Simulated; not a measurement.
# Rocksalt alloy of PbS and CaS (30 of 32 Pb sites exchanged), 64 atoms

PAW, plane waves. PBEsol relaxation of volume and atoms (shape held) at the single k point (¼, ¼, ¼) without its symmetry partners; single points on the relaxed atoms at the Γ point alone, onto which points of the small cell's zone fold. Arrangement: quasirandom. No spin–orbit coupling unless named.

Relaxed structure:

```
S Ca Pb
1.0
    11.30938    0.00000    0.00000
     0.00000   11.30938    0.00000
     0.00000    0.00000   11.30938
S Ca Pb
32 30 2
Direct
  0.24938 0.00025 0.99919
  0.24461 0.00049 0.50045
  0.24991 0.50026 0.99972
  0.24958 0.50026 0.49999
  0.75060 0.00047 0.99440
  0.75733 0.99942 0.50716
  0.75017 0.50024 0.99938
  0.75067 0.49989 0.50050
  0.99976 0.25010 0.00000
  0.99983 0.25037 0.49957
  0.99996 0.75025 0.00017
  0.00032 0.74967 0.49982
  0.50012 0.25069 0.99963
  0.49988 0.25627 0.49925
  0.50038 0.74999 0.00012
  0.50070 0.74402 0.50009
  0.00556 0.99987 0.24933
  0.00076 0.00010 0.75057
  0.00056 0.50009 0.24975
  0.00023 0.50008 0.75001
  0.49281 0.00095 0.24256
  0.49950 0.99988 0.75531
  0.49943 0.50046 0.24925
  0.49995 0.50009 0.75037
  0.24982 0.25068 0.24992
  0.25018 0.25010 0.74956
  0.25030 0.74999 0.25017
  0.25036 0.75025 0.74976
  0.74943 0.25629 0.24969
  0.74976 0.25036 0.74964
  0.75026 0.74406 0.25048
  0.75002 0.74966 0.75012
  0.00076 0.00016 0.99921
  0.00080 0.00000 0.50052
  0.00003 0.50021 0.99987
  0.00010 0.50007 0.49988
  0.49937 0.00037 0.99911
  0.50006 0.50033 0.99985
  0.50013 0.50016 0.49975
  0.24998 0.25028 0.99975
  0.24934 0.25099 0.49971
  0.25017 0.75025 0.99996
  0.24986 0.74961 0.49999
  0.74990 0.25103 0.99913
  0.75057 0.25080 0.50036
  0.75017 0.74955 0.99963
  0.75108 0.74882 0.50086
  0.24932 0.00040 0.24921
  0.24937 0.00018 0.75057
  0.25005 0.50031 0.24987
  0.25011 0.50021 0.74985
  0.75078 0.00000 0.75063
  0.74999 0.50017 0.24997
  0.75007 0.50007 0.74987
  0.00032 0.25080 0.24975
  0.00001 0.25010 0.74984
  0.00077 0.74932 0.25004
  0.00015 0.75008 0.74997
  0.49906 0.25155 0.24887
  0.49995 0.25075 0.75014
  0.49961 0.74957 0.24943
  0.50023 0.74934 0.75053
  0.49970 0.00023 0.50026
  0.75052 0.00023 0.24937
```

(1) What are the mean bond lengths by pair (pairs within 1.2 times the sum of covalent radii, less contacts 15 % beyond the pair's median; cation–cation pairs of compounds aside; long ionic contacts are cut short by that bound)?

(2) What gap lies between the top filled and the lowest empty level in the single points?

Answers

(1) Ca–S 2.823 ± 0.019 Å (standard deviation, 180 bonds); Pb–S 2.899 ± 0.013 Å (standard deviation, 12 bonds).

(2) HSE06 3.34 eV (19 s on NVIDIA GB200).
